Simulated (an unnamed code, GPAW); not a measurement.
# C2 in line between two Ru chains: relaxation, then transmission at several levels, part 3 of 4

Wanted: T(E) of C2 in line between two Ru chains at a relaxed geometry in two programs, beside the unrelaxed structure.

GPAW 26.7.0 and the unnamed code; unnamed-code plane waves; relaxation of the junction with the lead ends held (the session's first sound run).

So far, transmission at the Fermi level (one spin): step 3 (plane waves, PBE) 1.77.

### Step 4. Double-zeta polarised basis

The script solves lead and junction separately, takes H and S in the orbital basis, and joins semi-infinite leads through their self-energies; the dzp basis is the working standard.

This step: GPAW LCAO, PAW setups; Landauer transmission from Green's functions with principal layers (ASE), zero bias (GPAW 26.7.0).

File run.py:

```python
import json
import numpy as np
from ase import Atoms
from ase.transport.calculators import TransportCalculator
from gpaw import GPAW, FermiDirac
from gpaw.lcao.tools import get_lcao_hamiltonian
from scipy.linalg import eigh

# The junction with lead layers at both ends, along the third cell vector
device = Atoms(
    ['Ru', 'Ru', 'Ru', 'Ru', 'Ru', 'Ru', 'Ru', 'Ru', 'C', 'C', 'Ru', 'Ru', 'Ru', 'Ru', 'Ru', 'Ru', 'Ru', 'Ru'],
    positions=[
        [4.50000, 4.50000, 1.12500],
        [4.50000, 4.50000, 3.37500],
        [4.50000, 4.50000, 5.62500],
        [4.50000, 4.50000, 7.87500],
        [4.50000, 4.50000, 10.12500],
        [4.50000, 4.50000, 12.37500],
        [5.16454, 4.26229, 14.58755],
        [4.36554, 4.55408, 16.58857],
        [4.74289, 4.41900, 18.57932],
        [4.74052, 4.41497, 19.87691],
        [4.36321, 4.55352, 21.86920],
        [5.16455, 4.26386, 23.86843],
        [4.50000, 4.50000, 26.08200],
        [4.50000, 4.50000, 28.33200],
        [4.50000, 4.50000, 30.58200],
        [4.50000, 4.50000, 32.83200],
        [4.50000, 4.50000, 35.08200],
        [4.50000, 4.50000, 37.33200]],
    cell=[[9.0, 0.0, 0.0], [0.0, 9.0, 0.0], [0.0, 0.0, 38.457]],
    pbc=True)

# One principal layer of the lead: the first 5 atoms of the device
lead = Atoms(
    ['Ru', 'Ru', 'Ru', 'Ru', 'Ru'],
    positions=[
        [4.50000, 4.50000, 1.12500],
        [4.50000, 4.50000, 3.37500],
        [4.50000, 4.50000, 5.62500],
        [4.50000, 4.50000, 7.87500],
        [4.50000, 4.50000, 10.12500]],
    cell=[[9.0, 0.0, 0.0], [0.0, 9.0, 0.0], [0.0, 0.0, 11.25]],
    pbc=True)

settings = dict(mode='lcao', basis='dzp', xc='PBE', h=0.2,
                occupations=FermiDirac(0.1), maxiter=250,
                mixer=dict(beta=0.1, nmaxold=8, weight=100.0),
                convergence=dict(density=0.0001))
energies = np.arange(-2, 2 + 1e-9, 0.025)
eta = 0.0001
n1, n2 = 1, 1
# k and -k transmit alike, so half of the mesh across the current serves
mesh = [(i, j) for i in range(n1) for j in range(n2) if (i, j) <= (-i % n1, -j % n2)]
weights = np.array([1 if (i, j) == (-i % n1, -j % n2) else 2 for i, j in mesh]) / (n1 * n2)

# [... helper functions left out ...]
fermi_lead = ground_state(lead, (1, 1, 10), 'lead.txt')
fermi_device = ground_state(device, (1, 1, 2), 'device.txt')
# [... loop over the mesh left out, but for ...]
        # Shift the lead onto the potential of the device's first layer
        shift = ((H[:, 0, 0] - H0[:, 0, 0]) / S0[0, 0]).real.mean()
# [...]
kT = 8.617333e-5 * 300
bias = [0.1, 0.2, 0.5, 1.0, 1.5, 2.0]
# [... integrals and printing left out ...]
```

On the command line:

```console
$ OMP_NUM_THREADS=1 OPENBLAS_NUM_THREADS=1 python run.py
```

What it wrote:

```text
basis functions: device 490, principal layer 145
Fermi level: lead -3.4328 eV, device -3.4950 eV; lead shifted by 0.0003 eV
largest coupling past the next layer 2.00e-05 eV, largest misfit of the first layer 0.055 eV
  E-E_F (eV)   T (one spin)  [channel counts left out]
    -2.000    2.2959e+00
    -1.975    2.2992e+00
    -1.950    2.2779e+00
    -1.925    2.2338e+00
    -1.900    2.1708e+00
    -1.875    2.0939e+00
    -1.850    2.0083e+00
    -1.825    1.9189e+00
    -1.800    1.8298e+00
    -1.775    1.7437e+00
    -1.750    1.6627e+00
    -1.725    1.5877e+00
    -1.700    1.5193e+00
    -1.675    1.4573e+00
    -1.650    1.4016e+00
    -1.625    1.3517e+00
[...]
1.825    1.9569e-01
     1.850    1.8899e-01
     1.875    1.8221e-01
     1.900    1.7533e-01
     1.925    1.6831e-01
     1.950    1.6107e-01
     1.975    1.5355e-01
     2.000    1.4562e-01
conductance at 300 K: 1.7829 G0 a cell; thermopower 3.274 uV/K
current from the zero-bias T(E) at 0.1 V: 13.777 uA
current from the zero-bias T(E) at 0.2 V: 27.34 uA
current from the zero-bias T(E) at 0.5 V: 65.726 uA
current from the zero-bias T(E) at 1.0 V: 124.55 uA
current from the zero-bias T(E) at 1.5 V: 177.04 uA
current from the zero-bias T(E) at 2.0 V: 217.56 uA
```

Numbers from this step:

- conductance: 1.783 G₀
- thermopower: 3.274 μV/K
- largest coupling past the next principal layer: 2.00e-5 eV
- largest misfit of the first principal layer: 0.05492 eV
- shift that aligns the lead: 3.37e-4 eV
- basis functions of the junction: 490
- basis functions of a principal layer: 145
- transmission at the Fermi level (one spin): 1.797

One spin. Table of transmission, zone mean by energy, zero at the Fermi level:

```
energy (eV)  transmission, zone mean
     -2.000                     2.30
     -1.900                     2.17
     -1.800                     1.83
     -1.700                     1.52
     -1.600                     1.31
     -1.500                     1.17
     -1.400                     1.09
     -1.300                     1.03
     -1.200                     1.08
     -1.100                     1.07
     -1.000                     1.01
     -0.900                    0.950
     -0.800                    0.906
     -0.700                    0.899
     -0.600                    0.934
     -0.500                     1.04
     -0.400                     1.32
     -0.300                     1.78
     -0.225                     1.89
     -0.200                     1.87
     -0.100                     1.82
      0.000                     1.80
      0.100                     1.65
      0.200                     1.33
      0.300                     1.47
      0.400                     1.62
      0.500                     1.82
      0.575                     1.87
      0.600                     1.86
      0.700                     1.70
      0.800                     1.37
      0.900                     1.05
      1.000                    0.804
      1.100                    0.628
      1.200                    0.502
      1.300                    0.410
      1.400                    0.341
      1.500                    0.288
      1.600                    0.247
      1.700                    0.228
      1.800                    0.202
      1.900                    0.175
      2.000                    0.146
```

Not self-consistent under bias; the bias window is split evenly. The current through one cell, from the zero-bias transmission by bias:

| bias (V) | current through one cell, from the zero-bias transmission (μA) |
| --- | --- |
| 0.100 | 13.8 |
| 0.200 | 27.3 |
| 0.500 | 65.7 |
| 1.000 | 125 |
| 1.500 | 177 |
| 2.000 | 218 |

Transmission of the three most open eigenchannels against energy, zero at the Fermi level:

| energy (eV) | channel 1 | channel 2 | channel 3 |
| --- | --- | --- | --- |
| -2.000 | 0.969 | 0.933 | 0.393 |
| -1.900 | 0.979 | 0.831 | 0.360 |
| -1.800 | 0.806 | 0.700 | 0.324 |
| -1.700 | 0.620 | 0.615 | 0.284 |
| -1.600 | 0.571 | 0.494 | 0.241 |
| -1.500 | 0.553 | 0.425 | 0.195 |
| -1.400 | 0.544 | 0.397 | 0.143 |
| -1.300 | 0.531 | 0.413 | 0.0821 |
| -1.200 | 0.515 | 0.507 | 0.0549 |
| -1.100 | 0.571 | 0.422 | 0.0719 |
| -1.000 | 0.621 | 0.319 | 0.0721 |
| -0.900 | 0.657 | 0.230 | 0.0625 |
| -0.800 | 0.681 | 0.174 | 0.0505 |
| -0.700 | 0.700 | 0.159 | 0.0393 |
| -0.600 | 0.723 | 0.181 | 0.0301 |
| -0.500 | 0.759 | 0.261 | 0.0230 |
| -0.400 | 0.808 | 0.496 | 0.0186 |
| -0.300 | 0.908 | 0.855 | 0.0172 |
| -0.200 | 0.974 | 0.879 | 0.0202 |
| -0.100 | 0.936 | 0.856 | 0.0271 |
| 0.000 | 0.987 | 0.775 | 0.0340 |
| 0.100 | 0.964 | 0.653 | 0.0340 |
| 0.200 | 0.789 | 0.521 | 0.0213 |
| 0.300 | 0.989 | 0.427 | 0.0492 |
| 0.400 | 0.982 | 0.505 | 0.135 |
| 0.500 | 0.988 | 0.696 | 0.131 |
| 0.600 | 0.992 | 0.770 | 0.101 |
| 0.700 | 0.878 | 0.746 | 0.0717 |
| 0.800 | 0.671 | 0.652 | 0.0491 |
| 0.900 | 0.579 | 0.438 | 0.0328 |
| 1.000 | 0.489 | 0.293 | 0.0214 |
| 1.100 | 0.411 | 0.203 | 0.0138 |
| 1.200 | 0.345 | 0.148 | 0.00874 |
| 1.300 | 0.291 | 0.114 | 0.00536 |
| 1.400 | 0.247 | 0.0907 | 0.00312 |
| 1.500 | 0.211 | 0.0751 | 0.00163 |
| 1.600 | 0.183 | 0.0640 | 5.9e-4 |
| 1.700 | 0.172 | 0.0557 | 1.1e-6 |
| 1.800 | 0.154 | 0.0487 | 5.8e-6 |
| 1.900 | 0.134 | 0.0416 | 8.0e-6 |
| 2.000 | 0.114 | 0.0317 | 1.0e-7 |

At the Fermi level T is 1.80 against 1.77 in plane waves. Couplings past the next layer reach 2.0e-5 eV, small enough to drop; the matrix elements of the cell's first layer differ from the bulk lead's by up to 0.055 eV. That layer keeps its own values in the calculation, and only beyond it is the lead taken as perfect. The Fermi levels of lead and junction count from different zeros of potential, one for each periodic cell; with both set to zero, the small remaining shift is what aligns them. By hand: G = 1.783 × 77.48 μS = 138 μS, a resistance of 7.24 kΩ; at 0.1 V a linear junction would pass 13.8 μA, and the integral over the bias window gives 13.8 μA. Mott's formula, S = -(π²/3)(k_B²T/e) d ln T/dE, has the prefactor 7.33 μV/K·eV at 300 K; T = 1.808 at -0.025 eV and 1.778 at 0.025 eV give a slope of -0.332 per eV and S = 2.43 μV/K, beside 3.27 μV/K from the thermal integral, which interpolates the same grid.

### Step 5. Single-zeta polarised basis

The second zeta is dropped, the polarisation orbitals stay.

Edit run.py of step 4 so:

```diff
@@ -45,3 +45,3 @@
 
-settings = dict(mode='lcao', basis='dzp', xc='PBE', h=0.2,
+settings = dict(mode='lcao', basis='szp(dzp)', xc='PBE', h=0.2,
                 occupations=FermiDirac(0.1), maxiter=250,
```

What it wrote:

```text
basis functions: device 274, principal layer 80
Fermi level: lead -3.4678 eV, device -3.5801 eV; lead shifted by 0.0012 eV
largest coupling past the next layer 2.01e-05 eV, largest misfit of the first layer 0.058 eV
  E-E_F (eV)   T (one spin)  channels
    -2.000    2.3074e+00    3.0000
    -1.975    2.2808e+00    3.0000
    -1.950    2.2277e+00    3.0000
[...]
1.975    1.1737e-01    3.0000
     2.000    1.0933e-01    3.0000
conductance at 300 K: 1.766 G0 a cell; thermopower 3.512 uV/K
current from the zero-bias T(E) at 0.1 V: 13.639 uA
current from the zero-bias T(E) at 0.2 V: 27.033 uA
current from the zero-bias T(E) at 0.5 V: 65.081 uA
current from the zero-bias T(E) at 1.0 V: 125.36 uA
current from the zero-bias T(E) at 1.5 V: 175.69 uA
current from the zero-bias T(E) at 2.0 V: 210.84 uA
```

Numbers from this step:

```yaml
conductance: 1.766 G₀
thermopower: 3.512 μV/K
largest_coupling_past_the_next_principal_layer: 2.01e-5 eV
largest_misfit_of_the_first_principal_layer: 0.05838 eV
shift_that_aligns_the_lead: 0.001168 eV
basis_functions_of_the_junction: 274
basis_functions_of_a_principal_layer: 80
transmission_at_the_fermi_level_one_spin: 1.783
```

One spin. Table of transmission, zone mean by energy, zero at the Fermi level:

energy (eV), transmission, zone mean and a bar:
```
   -2.000       2.31 ##############################
   -1.900       2.06 ###########################
   -1.800       1.69 ######################
   -1.700       1.40 ##################
   -1.600       1.22 ###############
   -1.500       1.11 ##############
   -1.400       1.04 #############
   -1.300       0.99 ############
   -1.200       1.04 #############
   -1.100       1.00 ############
   -1.000       0.96 ############
   -0.900       0.91 ###########
   -0.800       0.87 ##########
   -0.700       0.87 ##########
   -0.600       0.91 ###########
   -0.500       1.05 #############
   -0.400       1.37 #################
   -0.300       1.83 #######################
   -0.250       1.88 ########################
   -0.200       1.84 ########################
   -0.100       1.80 #######################
    0.000       1.78 #######################
    0.100       1.62 #####################
    0.200       1.32 ################
    0.300       1.49 ###################
    0.400       1.67 #####################
    0.500       1.88 ########################
    0.525       1.89 ########################
    0.600       1.82 #######################
    0.700       1.49 ###################
    0.800       1.11 ##############
    0.900       0.81 ##########
    1.000       0.61 #######
    1.100       0.48 #####
    1.200       0.39 ####
    1.300       0.32 ###
    1.400       0.27 ##
    1.500       0.23 ##
    1.600       0.20 #
    1.700       0.19 #
    1.800       0.16 #
    1.900       0.14 
    2.000       0.11
```

The conductance, 1.77 G₀, lies 0.9 % below that of the dzp run.

### Step 6. GPAW, sz: basis = "sz(dzp)"

One function for each valence shell of the setup, as for a first survey of a large system.

Edit run.py of step 5 so:

```diff
@@ -45,3 +45,3 @@
 
-settings = dict(mode='lcao', basis='szp(dzp)', xc='PBE', h=0.2,
+settings = dict(mode='lcao', basis='sz(dzp)', xc='PBE', h=0.2,
                 occupations=FermiDirac(0.1), maxiter=250,
```

What it wrote:

```text
basis functions: device 216, principal layer 65
Fermi level: lead -3.5085 eV, device -3.6286 eV; lead shifted by 0.0000 eV
largest coupling past the next layer 2.00e-05 eV, largest misfit of the first layer 0.058 eV
  E-E_F (eV)   T (one spin)  [channel counts left out]
    -2.000    1.8693e+00
    -1.975    1.7674e+00
    -1.950    1.6709e+00
[...]
1.975    1.1799e-01
     2.000    1.0906e-01
conductance at 300 K: 1.7396 G0 a cell; thermopower 3.968 uV/K
current from the zero-bias T(E) at 0.1 V: 13.432 uA
current from the zero-bias T(E) at 0.2 V: 26.611 uA
current from the zero-bias T(E) at 0.5 V: 63.972 uA
current from the zero-bias T(E) at 1.0 V: 122.18 uA
current from the zero-bias T(E) at 1.5 V: 169.83 uA
current from the zero-bias T(E) at 2.0 V: 202.56 uA
```

Numbers from this step:

- conductance: 1.740 G₀
- largest coupling past the next principal layer: 2.00e-5 eV
- largest misfit of the first principal layer: 0.05835 eV
- shift that aligns the lead: 2.34e-5 eV
- basis functions of the junction: 216
- basis functions of a principal layer: 65
- transmission at the Fermi level (one spin): 1.757

One spin. The transmission, zone mean by energy, zero at the Fermi level:

```csv
energy (eV),"transmission, zone mean"
-2.000,1.87
-1.900,1.50
-1.800,1.25
-1.700,1.09
-1.600,1.000
-1.500,0.944
-1.400,0.909
-1.300,0.886
-1.200,0.931
-1.100,0.892
-1.000,0.854
-0.900,0.804
-0.800,0.771
-0.700,0.773
-0.600,0.821
-0.500,0.946
-0.400,1.26
-0.300,1.75
-0.250,1.84
-0.200,1.82
-0.100,1.78
0.000,1.76
0.100,1.58
0.200,1.27
0.300,1.48
0.400,1.66
0.500,1.85
0.525,1.86
0.600,1.77
0.700,1.44
0.800,1.07
0.900,0.794
1.000,0.607
1.100,0.480
1.200,0.392
1.300,0.327
1.400,0.277
1.500,0.237
1.600,0.213
1.700,0.194
1.800,0.169
1.900,0.141
2.000,0.109
```

The conductance, 1.74 G₀, lies 2.4 % below that of the dzp run.

### Step 7. LDA in the dzp basis: xc = "LDA"

Back in the dzp basis, the functional changes from PBE to LDA, to set the spread between functionals beside that between bases.

Edit run.py of step 6 so:

```diff
@@ -45,3 +45,3 @@
 
-settings = dict(mode='lcao', basis='sz(dzp)', xc='PBE', h=0.2,
+settings = dict(mode='lcao', basis='dzp', xc='LDA', h=0.2,
                 occupations=FermiDirac(0.1), maxiter=250,
```

What it wrote:

```text
basis functions: device 490, principal layer 145
Fermi level: lead -3.7366 eV, device -3.7969 eV; lead shifted by -0.0009 eV
largest coupling past the next layer 2.03e-05 eV, largest misfit of the first layer 0.056 eV
  E-E_F (eV)   T (one spin)  [channel counts left out]
    -2.000    2.2951e+00
    -1.975    2.2956e+00
    -1.950    2.2697e+00
[...]
1.975    1.4926e-01
     2.000    1.4202e-01
conductance at 300 K: 1.7899 G0 a cell; thermopower 2.752 uV/K
current from the zero-bias T(E) at 0.1 V: 13.839 uA
current from the zero-bias T(E) at 0.2 V: 27.508 uA
current from the zero-bias T(E) at 0.5 V: 66.369 uA
current from the zero-bias T(E) at 1.0 V: 124.14 uA
current from the zero-bias T(E) at 1.5 V: 176.49 uA
current from the zero-bias T(E) at 2.0 V: 217.35 uA
```

Numbers from this step:

```yaml
conductance: 1.790 G₀
thermopower: 2.752 μV/K
largest_coupling_past_the_next_principal_layer: 2.03e-5 eV
largest_misfit_of_the_first_principal_layer: 0.05576 eV
shift_that_aligns_the_lead: -9.36e-4 eV
basis_functions_of_the_junction: 490
basis_functions_of_a_principal_layer: 145
transmission_at_the_fermi_level_one_spin: 1.801
```

The conductance, 1.79 G₀, lies 0.4 % above that of the dzp run.

(Continued in part 4 of 4.)

[Logs are printed without paths, hosts, clocks, repeated set-up lines and the standing remarks that a program may print on its own settings, such as how far it seeks lower states.]

[Hosts, paths, dates, database ids (printed as entryN), source tags and the programs' standing remarks are cut or masked in the printed files.]
